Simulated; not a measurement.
# TaN/BP/HfB2: conductance for both polarities, part 2 of 6

Aim: does the conductance of TaN/BP/HfB2 change when the barrier's polarity is reversed? The lower electrode is TaN rock salt(111), the upper one HfB2 AlB2(0001); the barrier is BP zinc blende(111) (whole bilayers). In the first transport cell, after relaxation, the nearest pair of electrode and barrier is Ta–P at 2.54 Å, along the normal, at the lower face and Hf–B at 2.43 Å, along the normal, at the upper one. All share a net of side 3.171 Å, which strains the lower electrode by +1.5 %, the upper one by +0.7 % and the barrier by -1.4 %, against typed lattice constants near PBE's. The first steps treat the bulk electrodes alone.

PBE DFT, plane waves, PAW files (the session's first sound run).

So far: Starting point; The strained electrode, 6 atoms, electrode TaN rock salt(111).

### Step 3. Layer spacing of the electrode, 3 atoms, electrode HfB2 AlB2(0001)

System of this step: HfB2. The structure is hexagonal, space group P6/mmm (No. 191). Conventional cell: a = 3.171 Å, b = 3.171 Å, c = 3.474 Å, α = 90.00°, β = 90.00°, γ = 120.00°. Nearest to Hf lie 12 B at 2.52 Å. Nearest to B lie 3 B at 1.83 Å and 6 Hf at 2.52 Å. Farther neighbours are not listed.

The electrode is held to the junction's net and relaxed along the normal; its spacing is used for the ideal lead layers.

input.yaml

```yaml
crystal:
  lattice:
    - [3.171, 0.0, 0.0]
    - [-1.5855, 2.7461665554, 0.0]
    - [0.0, 0.0, 3.4737133333]
  atoms:
    - { symbol: Hf, position: [0.0, 0.0, 0.0] }
    - { symbol: B, position: [0.3333333333, 0.6666666667, 0.5] }
    - { symbol: B, position: [0.6666666667, 0.3333333333, 0.5] }
kpoints:
  mp_grid: { grid: [12, 12, 9] }
scf:
  occupations: { method: fermi_dirac, width: 0.1 }
  max_iter: 150
hamiltonian:
  xc: pbe
relax:
  f_tol: 0.01
  max_steps: 40
  cell: { fix: [a, b, angles] }
```

The run is started by

```bash
$ dft run input.yaml --threads 4 --pin off --max-ram 12288MiB --backend cpu --events-out ev --progress --plain --runs-dir out
```

Numbers of over 12 decimals in the logs are rounded to 6 here.

What it wrote:

```text
[...]
Crystal: 3 atoms, lattice volume = 30.249 Å³
Basis set: ecut = 420 eV, 575 PW (Γ), exchange–correlation on 48×48×48 points (8 copies of the dense FFT grid, shifted against one another)
Bands: 20, of which v1, the nominal top of the filled ones, is band 16 counted from 1 (15 counted from 0)
Symmetry: 24 space group operations
[...]
k-points: 95 of 1296
[...]
SCF iter   1: F=—  HF=-16036.214520 eV  |F-HF|=—  |Δ(HF+E_count)|=         —  Δρ=1.90e-3  dr2=1.67e-3  ethr=1.77e-3  ⟨swp⟩=3.9  Hψ=7376  notcnv=0
[...]
SCF iter   6: F=-16036.214037 eV  HF=-16036.214037 eV  |F-HF|=3.63e-9  |Δ(HF+E_count)|=   2.66e-9  Δρ=3.46e-6  dr2=4.47e-9  ethr=1.69e-10  ⟨swp⟩=2.9  Hψ=7523  notcnv=0
SCF 1 converged in 6 iterations: F = -16036.214037 eV  dr2 = 4.47e-9
[...]
relax step   1: F+E_penalty+E_count = -16036.21403726 eV  Δ(F+E_penalty+E_count) = +0.000e0 eV  max|allowed force component| = 3.506e-31 eV/Å  Δτ_max = 0.0000 Å  P = -3.263 GPa  Ω = 30.249 Å³  fix = [a, b, alpha, beta, gamma]  reactions: a -4.846, b -4.846 GPa  (6 SCF iters, dr2 threshold 1.00e-7 eV, accepted)
Crystal: 3 atoms, lattice volume = 30.237 Å³
[...]
SCF iter   3: F=-16036.214051 eV  HF=-16036.214051 eV  |F-HF|=4.29e-9  |Δ(HF+E_count)|=   3.51e-8  Δρ=9.38e-6  dr2=1.15e-8  ethr=7.39e-11  ⟨swp⟩=4.6  Hψ=7159  notcnv=0
SCF 2 converged in 3 iterations: F = -16036.214051 eV  dr2 = 1.15e-8
relax step   2: F+E_penalty+E_count = -16036.21405137 eV  Δ(F+E_penalty+E_count) = -1.411e-5 eV  max|allowed force component| = 2.961e-16 eV/Å  Δτ_max = 0.0000 Å  P = -3.175 GPa  Ω = 30.237 Å³  energy of the carried Pulay correction = +1.334e-5 eV  fix = [a, b, alpha, beta, gamma]  reactions: a -4.800, b -4.800 GPa  (3 SCF iters, dr2 threshold 2.36e-8 eV, accepted)
Crystal: 3 atoms, lattice volume = 30.243 Å³
[...]
SCF iter   2: F=-16036.214047 eV  HF=-16036.214047 eV  |F-HF|=1.05e-8  |Δ(HF+E_count)|=   1.95e-5  Δρ=4.52e-6  dr2=1.03e-8  ethr=4.57e-11  ⟨swp⟩=3.2  Hψ=8519  notcnv=0
SCF 3 converged in 2 iterations: F = -16036.214047 eV  dr2 = 1.03e-8
relax step   3: F+E_penalty+E_count = -16036.21404677 eV  Δ(F+E_penalty+E_count) = +4.606e-6 eV  max|allowed force component| = 1.789e-16 eV/Å  Δτ_max = 0.0000 Å  P = -3.214 GPa  Ω = 30.243 Å³  energy of the carried Pulay correction = +7.469e-6 eV  fix = [a, b, alpha, beta, gamma]  reactions: a -4.821, b -4.821 GPa  (2 SCF iters, dr2 threshold 1.46e-8 eV, accepted)
[...]
SCF iter   4: F=-16036.214036 eV  HF=-16036.214036 eV  |F-HF|=0.00e0  |Δ(HF+E_count)|=  1.46e-11  Δρ=2.17e-7  dr2=4.09e-12  ethr=1.00e-12  ⟨swp⟩=5.7  Hψ=9007  notcnv=0
SCF 4 converged in 4 iterations: F = -16036.214036 eV  dr2 = 4.09e-12
relax step   4: F+E_penalty+E_count = -16036.21403628 eV  Δ(F+E_penalty+E_count) = +1.048e-5 eV  max|allowed force component| = 1.665e-16 eV/Å  Δτ_max = 0.0000 Å  P = -3.214 GPa  Ω = 30.243 Å³  fix = [a, b, alpha, beta, gamma]  reactions: a -4.820, b -4.820 GPa  stress off target by 3.62e-4 GPa on what of the cell is left free  SCF on the basis re-selected at this cell (its energy is not comparable with the rows above)  (4 SCF iters)
[...]
SCF converged after 4 iterations
Free energy (F): -16036.214036 eV
[...]
Internal energy: -16036.206162 eV  (E = F + TS)
E sigma→0 (E₀):  -16036.210099 eV
Entropy (-TS):   -0.007874 eV (-2.625 meV/atom)
Fermi energy:    20.219723 eV
[...]
--- Stress (GPa, compression-positive) ---
       -4.820351       0.000000       0.000000
       -0.000000      -4.820351       0.000000
        0.000000       0.000000      -0.000362
  P = ⅓ Tr σ = -3.2137 GPa (-32.137 kbar)
--- Relaxed structure (3 steps of the walk, 3 accepted, 1 SCFs on fresh bases) ---
[...]
cell:  # Å, volume = 30.2427 Å³
    - [3.171000, 0, 0.0]
    - [-1.585500, 2.746167, 0.0]
    - [0.0, 0.0, 3.472942]
  atoms:
    - { symbol: Hf, position: [0, 0, 0.0] }
    - { symbol: B, position: [0.333333, 0.666667, 0.5] }
    - { symbol: B, position: [0.666667, 0.333333, 0.5] }
```

Wall time 3.3 s (4 threads of Arm Neoverse V1, shared host); peak memory 0.37 GiB.

Little changed from the start: no atom moved by 0.005 Å and no cell edge by 0.1 %.

This step gave:

- free energy: -16036.2140 eV
- Fermi energy: 20.22 eV
- pressure: -3.214 GPa

### Step 4. Relaxing the interfaces, box 39.1 Å, polarity P face on the lower electrode

System of this step: TaN/BP/HfB2. The cell holds 18 atoms: 2 N, 2 Ta, 4 P, 8 B and 2 Hf. Its edges and angles: a = 3.171 Å, b = 3.171 Å, c = 39.083 Å, α = 90.0°, β = 90.0°, γ = 120.0°. Vacuum lies along c.

Tunnelling depends exponentially on distance, so the interfaces are relaxed first. A short slab in vacuum serves: only the barrier and the layers next to it are taken over, and later cells can add or drop layers in the barrier's middle. The dipole correction removes the field that unlike faces would set up across the vacuum.

input.yaml

```yaml
crystal:
  lattice:
    - [3.171, 0.0, 0.0]
    - [-1.5855, 2.7461665554, 0.0]
    - [0.0, 0.0, 39.0829560254]
  atoms:
    - { symbol: "N", position: [0.0, 0.0, 0.2046928076] }
    - { symbol: Ta, position: [0.33333333, 0.66666667, 0.2370065413] }
    - { symbol: "N", position: [0.66666667, 0.33333333, 0.2693202749] }
    - { symbol: Ta, position: [0.0, 0.0, 0.3016340086] }
    - { symbol: P, position: [0.0, 0.0, 0.3737882233] }
    - { symbol: B, position: [0.33333333, 0.66666667, 0.3907612669] }
    - { symbol: P, position: [0.33333333, 0.66666667, 0.4416803978] }
    - { symbol: B, position: [0.66666667, 0.33333333, 0.4586534414] }
    - { symbol: P, position: [0.66666667, 0.33333333, 0.5095725723] }
    - { symbol: B, position: [0.0, 0.0, 0.526545616] }
    - { symbol: P, position: [0.0, 0.0, 0.5774647469] }
    - { symbol: B, position: [0.33333333, 0.66666667, 0.5944377905] }
    - { symbol: Hf, position: [0.33333333, 0.66666667, 0.661986417] }
    - { symbol: B, position: [0.66666667, 0.33333333, 0.7064266755] }
    - { symbol: B, position: [0.0, 0.0, 0.7064266755] }
    - { symbol: Hf, position: [0.33333333, 0.66666667, 0.7508669339] }
    - { symbol: B, position: [0.66666667, 0.33333333, 0.7953071924] }
    - { symbol: B, position: [0.0, 0.0, 0.7953071924] }
kpoints:
  mp_grid: { grid: [8, 8, 1] }
scf:
  occupations: { method: fermi_dirac, width: 0.1 }
  max_iter: 150
hamiltonian:
  xc: pbe
efield:
  axis: 3
  dipole_correction: true
relax:
  f_tol: 0.04
  max_steps: 90
output:
  forces: true
```

What it wrote:

```text
[...]
Crystal: 18 atoms, lattice volume = 340.338 Å³
Basis set: ecut = 420 eV, 6647 PW (Γ), exchange–correlation on 48×48×540 points (8 copies of the dense FFT grid, shifted against one another)
Bands: 84, of which v1, the nominal top of the filled ones, is band 66 counted from 1 (65 counted from 0)
Symmetry: 6 space group operations
[...]
k-points: 10 of 64 (time reversal used)
[...]
SCF iter   1: F=—  HF=-56351.494629 eV  |F-HF|=—  |Δ(HF+E_count)|=         —  Δρ=9.05e-3  dr2=2.74e1  ethr=1.77e-3  p=0.071 e·Å  D=3.78e-2 V/Å  ΔV_dip=-1.48 eV  dr2_dipole=2.52e1  V_vac-E_F(+/−)=6.05/7.52 eV  ⟨swp⟩=8.2  Hψ=4325  notcnv=0  defer=18
efield: sawtooth ramp at fractional position 0.9500 (placed from the atoms, in the widest stretch of the axis that holds none; the zero of the levels goes with the place), width 0.1000; the density the first Hamiltonian is built on has a dipole p = 0.071 e·Å; the dipole correction subtracts the counter field D = 3.78e-2 V/Å, which shifts the + side's vacuum level by -1.48 eV against the − side's; the planar-averaged density in the ramp window peaks in size at 1.1e-4 e/Å³
[...]
SCF iter   2: F=—  HF=-56351.319664 eV  |F-HF|=—  |Δ(HF+E_count)|=   1.75e-1  Δρ=5.78e-3  dr2=3.11e0  ethr=1.77e-3  p=0.073 e·Å  D=3.89e-2 V/Å  ΔV_dip=-1.52 eV  dr2_dipole=9.24e-2  V_vac-E_F(+/−)=6.18/7.70 eV  ⟨swp⟩=2.4  Hψ=1092  notcnv=0  defer=43
[...]
SCF iter   7: F=-56351.245198 eV  HF=-56351.245211 eV  |F-HF|=1.27e-5  |Δ(HF+E_count)|=   2.40e-6  Δρ=3.68e-5  dr2=1.74e-5  ethr=3.03e-8  p=0.071 e·Å  D=3.77e-2 V/Å  ΔV_dip=-1.47 eV  dr2_dipole=3.22e-7  V_vac-E_F(+/−)=6.21/7.68 eV  ⟨swp⟩=3.7  Hψ=3534  notcnv=0
SCF 1 converged in 7 iterations: F = -56351.245198 eV  dr2 = 1.74e-5
[...]
relax step   1: F+E_penalty+E_count = -56351.24519829 eV  Δ(F+E_penalty+E_count) = +0.000e0 eV  max|allowed force component| = 4.869e0 eV/Å  Δτ_max = 0.0000 Å  (7 SCF iters, dr2 threshold 4.00e-5 eV, accepted)
[...]
SCF iter   1: F=—  HF=-56352.586846 eV  |F-HF|=—  |Δ(HF+E_count)|=         —  Δρ=1.33e-2  dr2=1.71e0  ethr=1.29e-3  p=0.071 e·Å  D=3.77e-2 V/Å  ΔV_dip=-1.47 eV  dr2_dipole=6.71e-1  V_vac-E_F(+/−)=6.16/7.63 eV  ⟨swp⟩=1.7  Hψ=3263  notcnv=0  defer=49
efield: sawtooth ramp at fractional position 0.9500 (handed on by an earlier solve), width 0.1000; the density the first Hamiltonian is built on has a dipole p = 0.071 e·Å; the dipole correction subtracts the counter field D = 3.77e-2 V/Å, which shifts the + side's vacuum level by -1.47 eV against the − side's; the planar-averaged density in the ramp window peaks in size at 5.6e-6 e/Å³
[...]
SCF iter   2: F=—  HF=-56352.732146 eV  |F-HF|=—  |Δ(HF+E_count)|=   1.45e-1  Δρ=1.85e-2  dr2=6.58e0  ethr=1.29e-3  p=-0.071 e·Å  D=-3.77e-2 V/Å  ΔV_dip=1.47 eV  dr2_dipole=5.20e0  V_vac-E_F(+/−)=6.14/4.66 eV  ⟨swp⟩=5.1  Hψ=2208  notcnv=0  defer=50  recentre
[...]
SCF iter   8: F=-56352.338033 eV  HF=-56352.338089 eV  |F-HF|=5.56e-5  |Δ(HF+E_count)|=   9.34e-6  Δρ=2.08e-5  dr2=2.75e-5  ethr=7.58e-8  p=-0.002 e·Å  D=-1.01e-3 V/Å  ΔV_dip=0.04 eV  dr2_dipole=2.90e-5  V_vac-E_F(+/−)=6.08/6.04 eV  ⟨swp⟩=3.8  Hψ=3384  notcnv=0
SCF 2 converged in 8 iterations: F = -56352.338033 eV  dr2 = 2.75e-5
relax step   2: F+E_penalty+E_count = -56352.33803321 eV  Δ(F+E_penalty+E_count) = -1.093e0 eV  max|allowed force component| = 1.180e0 eV/Å  Δτ_max = 0.1960 Å  (8 SCF iters, dr2 threshold 1.00e-4 eV, accepted)
SCF iter   1: F=—  HF=-56352.682390 eV  |F-HF|=—  |Δ(HF+E_count)|=         —  Δρ=1.10e-2  dr2=5.37e0  ethr=3.10e-3  p=-0.002 e·Å  D=-1.01e-3 V/Å  ΔV_dip=0.04 eV  dr2_dipole=5.16e0  V_vac-E_F(+/−)=6.11/6.07 eV  ⟨swp⟩=5.1  Hψ=2238  notcnv=0  defer=27
[...]
SCF iter   7: F=-56352.526542 eV  HF=-56352.526567 eV  |F-HF|=2.41e-5  |Δ(HF+E_count)|=   6.49e-6  Δρ=3.84e-5  dr2=1.84e-5  ethr=6.60e-8  p=-0.010 e·Å  D=-5.15e-3 V/Å  ΔV_dip=0.20 eV  dr2_dipole=1.17e-5  V_vac-E_F(+/−)=6.01/5.81 eV  ⟨swp⟩=3.6  Hψ=3493  notcnv=0
SCF 3 converged in 7 iterations: F = -56352.526542 eV  dr2 = 1.84e-5
relax step   3: F+E_penalty+E_count = -56352.52654239 eV  Δ(F+E_penalty+E_count) = -1.885e-1 eV  max|allowed force component| = 2.647e-1 eV/Å  Δτ_max = 0.1944 Å  (7 SCF iters, dr2 threshold 8.71e-5 eV, accepted)
[...]
relax step   4: F+E_penalty+E_count = -56352.61902915 eV  Δ(F+E_penalty+E_count) = -9.249e-2 eV  max|allowed force component| = 3.450e-1 eV/Å  Δτ_max = 0.1955 Å  (9 SCF iters, dr2 threshold 4.38e-6 eV, accepted)
[...]
relax step   5: F+E_penalty+E_count = -56352.62504768 eV  Δ(F+E_penalty+E_count) = -6.019e-3 eV  max|allowed force component| = 3.760e-1 eV/Å  Δτ_max = 0.0608 Å  (8 SCF iters, dr2 threshold 7.44e-6 eV, accepted)
[...]
relax step   6: F+E_penalty+E_count = -56352.63419180 eV  Δ(F+E_penalty+E_count) = -9.144e-3 eV  max|allowed force component| = 2.229e-2 eV/Å  Δτ_max = 0.0313 Å  (5 SCF iters, dr2 threshold 1.00e-4 eV, accepted)
[...]
SCF iter   4: F=-56352.634196 eV  HF=-56352.634196 eV  |F-HF|=4.93e-8  |Δ(HF+E_count)|=   4.26e-8  Δρ=3.57e-6  dr2=9.06e-8  ethr=7.58e-11  p=-0.008 e·Å  D=-4.03e-3 V/Å  ΔV_dip=0.16 eV  dr2_dipole=1.05e-8  V_vac-E_F(+/−)=6.01/5.85 eV  ⟨swp⟩=4.2  Hψ=3898  notcnv=0
SCF 7 converged in 4 iterations: F = -56352.634196 eV  dr2 = 9.06e-8
relax step   7: F+E_penalty+E_count = -56352.63419643 eV  Δ(F+E_penalty+E_count) = -4.636e-6 eV  max|allowed force component| = 2.180e-2 eV/Å  Δτ_max = 0.0000 Å  (4 SCF iters, accepted)
SCF converged after 4 iterations
Free energy (F): -56352.634196 eV
[...]
Internal energy: -56352.410507 eV  (E = F + TS)
E sigma→0 (E₀):  -56352.522352 eV
Entropy (-TS):   -0.223690 eV (-12.427 meV/atom)
Fermi energy:    6.036708 eV
Dipole field:    D = -0.003928 V/Å  (p = -0.007387 e·Å, saw-weighted, corrected)
Work function:   Φ+ = 6.0101 eV   Φ− = 5.8567 eV
Levels:          The Fermi level and band energies are counted from a zero that moves with the ramp; work functions are not
[...]
--- Forces (eV/Å), atoms counted from 1 ---
  atom   1  N      0.00000000     0.00000000    -0.00087890
  atom   2  Ta     0.00000000     0.00000000    -0.00175322
  atom   3  N      0.00000000    -0.00000000     0.00441461
  atom   4  Ta    -0.00000000     0.00000000    -0.00682867
  atom   5  P      0.00000000    -0.00000000    -0.00555048
  atom   6  B      0.00000000     0.00000000     0.01485733
  atom   7  P      0.00000000    -0.00000000    -0.00586035
  atom   8  B      0.00000000     0.00000000     0.01301397
  atom   9  P     -0.00000000    -0.00000000     0.00298631
  atom  10  B      0.00000000     0.00000000    -0.01144087
  atom  11  P      0.00000000    -0.00000000     0.01746099
  atom  12  B      0.00000000     0.00000000    -0.02179929
  atom  13  Hf     0.00000000     0.00000000     0.00524553
  atom  14  B      0.00000000    -0.00000000     0.00059196
  atom  15  B      0.00000000     0.00000000    -0.00110300
  atom  16  Hf    -0.00000000     0.00000000    -0.00131628
  atom  17  B      0.00000000    -0.00000000    -0.00093307
  atom  18  B     -0.00000000     0.00000000    -0.00116541
  max |Σ_I F_I| component: 5.88e-5 eV/Å
--- Relaxed structure (7 steps of the walk, 7 accepted, 0 SCFs on fresh bases) ---
  F+E_penalty+E_count = -56352.63419643 eV   max|allowed force component| = 2.180e-2 eV/Å
  atoms:
    - { symbol: N, position: [2.8589099575171324e-17, -1.8046835067149595e-17, 0.220256] }
    - { symbol: Ta, position: [0.333333, 0.666667, 0.243086] }
    - { symbol: N, position: [0.666667, 0.333333, 0.277482] }
    - { symbol: Ta, position: [2.1534701171990925e-17, -1.8046835067146566e-17, 0.309464] }
    - { symbol: P, position: [1.5098509542311104e-17, -1.804683506714634e-17, 0.374563] }
    - { symbol: B, position: [0.333333, 0.666667, 0.392783] }
    - { symbol: P, position: [0.333333, 0.666667, 0.443133] }
    - { symbol: B, position: [0.666667, 0.333333, 0.460195] }
    - { symbol: P, position: [0.666667, 0.333333, 0.510881] }
    - { symbol: B, position: [1.496927538940286e-17, -1.8046835067146344e-17, 0.527179] }
    - { symbol: P, position: [1.5757257949286487e-17, -1.8046835067146344e-17, 0.578962] }
    - { symbol: B, position: [0.333333, 0.666667, 0.592818] }
    - { symbol: Hf, position: [0.333333, 0.666667, 0.655023] }
    - { symbol: B, position: [0.666667, 0.333333, 0.699450] }
    - { symbol: B, position: [7.911624945312805e-18, -1.8046835067146363e-17, 0.699323] }
    - { symbol: Hf, position: [0.333333, 0.666667, 0.744834] }
    - { symbol: B, position: [0.666667, 0.333333, 0.786222] }
    - { symbol: B, position: [6.105577300778232e-18, -1.804683506714635e-17, 0.786224] }
```

Elapsed: 50 s, on 4 threads; peak memory 1 GiB.

Relaxation path:

```
step  energy less that of the first step (eV)  largest force component (eV/Å)
   1                                   0.0000                          4.8686
   2                                  -1.0928                          1.1802
   3                                  -1.2813                          0.2647
   4                                  -1.3738                          0.3450
   5                                  -1.3799                          0.3760
   6                                  -1.3890                          0.0223
   7                                  -1.3890                          0.0218
```

The run keeps the 6 symmetry operations that it works with, so distortions that break them were not tested.

The atoms that moved most (Å):

```
atom     dx     dy      dz  length
  N1  0.000  0.000   0.608   0.608
 B17  0.000  0.000  -0.355   0.355
 B18  0.000  0.000  -0.355   0.355
  N3  0.000  0.000   0.319   0.319
 Ta4  0.000  0.000   0.306   0.306
 B15  0.000  0.000  -0.278   0.278
 B14  0.000  0.000  -0.273   0.273
Hf13  0.000  0.000  -0.272   0.272
```

The relaxed structure:

```cif
data_structure
_symmetry_space_group_name_H-M 'P 1'
_symmetry_Int_Tables_number 1
_cell_length_a 3.1710
_cell_length_b 3.1710
_cell_length_c 39.0830
_cell_angle_alpha 90.000
_cell_angle_beta 90.000
_cell_angle_gamma 120.000
_cell_volume 340.34
loop_
_atom_site_label
_atom_site_type_symbol
_atom_site_fract_x
_atom_site_fract_y
_atom_site_fract_z
_atom_site_occupancy
N1 N 0.00000 0.00000 0.22026 1
Ta2 Ta 0.33333 0.66667 0.24309 1
N3 N 0.66667 0.33333 0.27748 1
Ta4 Ta 0.00000 0.00000 0.30946 1
P5 P 0.00000 0.00000 0.37456 1
B6 B 0.33333 0.66667 0.39278 1
P7 P 0.33333 0.66667 0.44313 1
B8 B 0.66667 0.33333 0.46020 1
P9 P 0.66667 0.33333 0.51088 1
B10 B 0.00000 0.00000 0.52718 1
P11 P 0.00000 0.00000 0.57896 1
B12 B 0.33333 0.66667 0.59282 1
Hf13 Hf 0.33333 0.66667 0.65502 1
B14 B 0.66667 0.33333 0.69945 1
B15 B 0.00000 0.00000 0.69932 1
Hf16 Hf 0.33333 0.66667 0.74483 1
B17 B 0.66667 0.33333 0.78622 1
B18 B 0.00000 0.00000 0.78622 1
```

This step gave:

```
free energy               : -56352.6342 eV
Fermi energy              : 6.037 eV
work function, upper face : 6.010 eV
work function, lower face : 5.857 eV
dipole moment             : -0.007387 e·Å
dipole field              : -0.003928 V/Å
```

The largest force component on a free atom ends at 0.022 eV/Å. The work functions of the outer faces are 5.86 and 6.01 eV.

(Part 2 of 6 ends here.)

[Logs are printed without paths, hosts, clocks, repeated set-up lines and the standing remarks that a program may print on its own settings, such as how far it seeks lower states.]

[Hosts, paths, dates, database ids (printed as entryN), source tags and the programs' standing remarks are cut or masked in the printed files.]
